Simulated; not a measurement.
# Two states of FePF$_{2}$

```
P F Fe
1.0
     3.09539    0.06023   -0.03975
    -1.49553    2.58572   -0.03007
    -1.61137    0.72423    6.39104
P F Fe
1 2 1
Direct
  0.97043 0.99818 0.99739
  0.05393 0.84401 0.31185
  0.88767 0.12004 0.65811
  0.54175 0.56873 0.49584
```

The numbers come from plane-wave PAW DFT: PBE, 420 eV, 7×7×3 (shifted by 0.5, 0, 0 steps) k points, fermi-dirac occupations (width 0.0527 eV). Nothing was relaxed.

State A: Fe4 up (collinear spin). State B: no moments (no spin polarisation).

**Question.** Which state is lower, and how do they differ?

**Answer.** State A is lower by 360.4 meV an atom at zero smearing.

| state | free energy (meV/atom) | largest moment in a small sphere (μB) | net moment (μB/cell) | gap on mesh (eV) | pressure (GPa) | largest force (eV/Å) |
| --- | --- | --- | --- | --- | --- | --- |
| A | 0.0 | 2.91 | 3.50 | metal | 12.4 | 2.35 |
| B | 360.1 | 0.00 | 0.00 | metal | 3.8 | 1.90 |

Origin: a cell with some sites substituted, so it need not be a known compound. Caveats: semilocal functionals often miss the gap of such magnets; the k mesh is coarse if the cell is a metal; atoms or cell far from equilibrium; odd electron count without spin polarisation, so a magnetic state may lie lower.

Of two timed runs behind this (inputs of 4 atoms), the shorter took 46 s of wall time and the longer 73 s, on one thread (processor not recorded). The program was a development build.
